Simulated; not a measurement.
# LiAl: the cost of one run

Method: DFT PBE, scalar-relativistic, plane waves, PAW.

1 further run of the same task is left out (it didn't finish).

## (1) The structure to begin with

The structure is cubic, space group Fd-3m (No. 227). The conventional cell has a = 6.327 Å, b = 6.327 Å, c = 6.327 Å, α = 90.00°, β = 90.00°, γ = 90.00°. Around Li (site symmetry -43m) lie 4 Li at 2.74 Å and 4 Al at 2.74 Å. Al (site symmetry -43m) has 4 Li at 2.74 Å and 4 Al at 2.74 Å as nearest neighbours.

Structure file:

```xyz
4
Lattice="0.0000 3.1634 3.1634 3.1634 0.0000 3.1634 3.1634 3.1634 0.0000" Properties=species:S:1:pos:R:3 pbc="T T T"
Li    1.5817    1.5817    1.5817
Li    0.0000    0.0000    0.0000
Al    4.7451    4.7451    4.7451
Al    3.1634    3.1634    3.1634
```

The structure comes from the Materials Project (structure only).

## (2) A distortion that keeps the symmetry

Against the listed cell: strain xx, yy, zz, yz, xz, xy = +1.8, +1.8, +1.8, +0.0, +0.0, +0.0 %.

input.yaml reads:

```yaml
crystal:
  lattice:
    - [0.0, 3.2211878956, 3.2211878956]
    - [3.2211878956, 0.0, 3.2211878956]
    - [3.2211878956, 3.2211878956, 0.0]
  atoms:
    - { symbol: Li, position: [0.25, 0.25, 0.25] }
    - { symbol: Li, position: [0.0, 0.0, 0.0] }
    - { symbol: Al, position: [0.75, 0.75, 0.75] }
    - { symbol: Al, position: [0.5, 0.5, 0.5] }
basis:
  ecutwfc: 420
kpoints:
  mp_grid: { grid: [12, 12, 12] }
hamiltonian:
  xc: pbe
scf:
  occupations: { method: gaussian, width: 0.1 }
output:
  forces: true
  stress: true
  eigenvalues: true
```

Run with:

```bash
$ dft run input.yaml --threads 1 --pin off --max-ram 1331MiB --backend cpu --events-out ev --progress --plain --runs-dir out
```

Q: Estimate wall time and peak memory on 1 thread of an x86-64 CPU, shared host.

About 6.1 s, with a peak of 0.36 GiB.
